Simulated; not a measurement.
Computed with DFT PBE, scalar-relativistic, plane waves, PAW. All cells share a 420 eV cutoff and Γ-centred k meshes spaced at most about 0.3 Å⁻¹ (about 0.25 or finer for metals, 2π included). Spin is collinear.

Each guess is relaxed in cell and atoms at zero pressure, on a coarse mesh first where it starts far from rest and then on a converged one. The steps can't lower the symmetry of the start, but it can rise. Energies are static (0 K, no zero-point motion).

Two unrelaxed guesses for Eu₃MgB:

Guess 1. (collinear spin from parallel moments)

```xyz
5
Lattice="4.7263 0.0000 0.0000 0.0000 4.7263 0.0000 0.0000 0.0000 4.7263" Properties=species:S:1:pos:R:3 pbc="T T T"
Eu    0.0000    2.3631    2.3631
Eu    2.3631    0.0000    2.3631
Eu    2.3631    2.3631    0.0000
Mg    0.0000    0.0000    0.0000
B     2.3631    2.3631    2.3631
```

Guess 2. (collinear spin from parallel moments)

```xyz
5
Lattice="5.7587 0.0000 0.0000 -2.8793 4.9872 0.0000 0.0000 0.0000 3.8921" Properties=species:S:1:pos:R:3 pbc="T T T"
Eu    2.8793    0.0000    0.0000
Eu   -1.4397    2.4936    0.0000
Eu    1.4397    2.4936    0.0000
Mg    0.0000    0.0000    0.0000
B     0.0000    0.0000    1.9461
```

**Question.** Do they relax into the same structure? If not, which is lower?

**Answer.** No. Guess 1 ends lower, by 0.66 eV/atom. Guess 1: Pm-3m at 21.1 Å³/atom → Pm-3m (antiperovskite type) at 31.1 Å³/atom; Guess 2: P6/mmm at 22.4 Å³/atom → P6/mmm at 35.2 Å³/atom. Counting Eu or Mg atoms around B (for each partner element, those within 1.25 times its shortest distance or 1.15 times the sum of covalent radii, where it is the nearest in units of that sum or under 1.3), the end of guess 1 has B 6 and the end of guess 2 has B 2. End of guess 1. Conventional cell: a = 5.380 Å. Eu is surrounded by 2 B at 2.69 Å, 4 Mg at 3.80 Å and 8 Eu at 3.80 Å; around Mg lie 12 Eu at 3.80 Å; B is surrounded by 6 Eu at 2.69 Å. End of guess 2. Conventional cell: a = 6.918 Å, c = 4.250 Å. Around Mg lie 2 B at 2.13 Å and 6 Eu at 3.46 Å; Eu is surrounded by 4 Eu at 3.46 Å, 2 Mg at 3.46 Å, 4 B at 4.06 Å and 2 Eu at 4.25 Å; around B lie 2 Mg at 2.13 Å and 12 Eu at 4.06 Å.

Ends held by symmetry can be saddle points. Even the lowest of the cells shown lies +0.16 eV/atom against the elements. The 4f shell of Eu is treated without a Hubbard U, which places its levels poorly. The magnetic state reached may not be the lowest. Some structure types and database cells were kept out of the candidates from the start, so a known form may be missing.
